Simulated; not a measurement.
**Lu3PN2 (ordering on rocksalt) by several functionals**

All numbers come from a plane-wave code. These are computed values for a non-magnetic cell that may be hypothetical; none is a measurement.

Structure: an ordered 6-atom cell of Lu3PN2 on the rocksalt lattice (I4/mmm), at its r2SCAN minimum. Space group I4/mmm (No. 139), tetragonal; a = 3.572 Å, c = 14.999 Å in the conventional setting, 15.95 Å³ an atom. Around N lie 6 Lu at 2.25–2.59 Å; around Lu lie 5 N at 2.25–2.53 Å and 1 P at 2.66 Å; around Lu lie 4 P at 2.53 Å and 2 N at 2.59 Å; around P lie 6 Lu at 2.53–2.66 Å.

```cif
data_structure
_symmetry_space_group_name_H-M 'P 1'
_symmetry_Int_Tables_number 1
_cell_length_a 7.9135
_cell_length_b 7.9135
_cell_length_c 7.9135
_cell_angle_alpha 153.911
_cell_angle_beta 153.911
_cell_angle_gamma 37.229
_cell_volume 95.70
loop_
_atom_site_label
_atom_site_type_symbol
_atom_site_fract_x
_atom_site_fract_y
_atom_site_fract_z
_atom_site_occupancy
N1 N 0.82737 0.82737 0.00000 1
Lu1 Lu 0.67759 0.67759 0.00000 1
N2 N 0.17263 0.17263 0.00000 1
Lu2 Lu 0.00000 0.00000 0.00000 1
P1 P 0.50000 0.50000 0.00000 1
Lu3 Lu 0.32241 0.32241 0.00000 1
```

Relaxed lattice by functional, symmetry kept:

| functional | k mesh | a (Å) | c (Å) | volume (Å³/atom) |
| --- | --- | --- | --- | --- |
| PBE | 8×8×8 | 3.587 | 15.055 | 16.15 |
| r2SCAN | 10×10×10 | 3.572 | 14.999 | 15.95 |

Gaps on the r2SCAN cell, each the least over its mesh and the special points:
```
  level    k mesh             gap (eV)  kind  edges  least direct gap (eV)        rough cost
    PBE  10×10×10  none (overlap 0.81)     –      –                      –  2.3 core-minutes
PBE+SOC  10×10×10  none (overlap 0.77)     –      –                      –   13 core-minutes
 r2SCAN  10×10×10  none (overlap 0.66)     –      –                      –    3 core-minutes
```
All runs use a smearing of 0.02 eV.
Wave cutoffs: 420 eV, 500 eV (r2SCAN).
Points off the special ones are mesh points or PBE's searched band edges, reused at the other levels.
Costs come from shared machines and give only the order; PBE's includes the band path. The runs had 4 threads of Arm Neoverse N1, on a shared host.

r2SCAN gives no gap: the lowest nominally empty band dips 0.66 eV below the top of the last filled one (its bottom at X, the top at Γ), so the cell is a metal or semimetal at this level. PBE+SOC gives no gap: the lowest nominally empty band dips 0.77 eV below the top of the last filled one (its bottom at X, the top at Γ–M (0.30 of the way from Γ)), so the cell is a metal or semimetal at this level.

No level opens a gap, but no hybrid is among them, and semilocal functionals can close a real gap.

Only the levels marked +SOC include spin-orbit coupling.
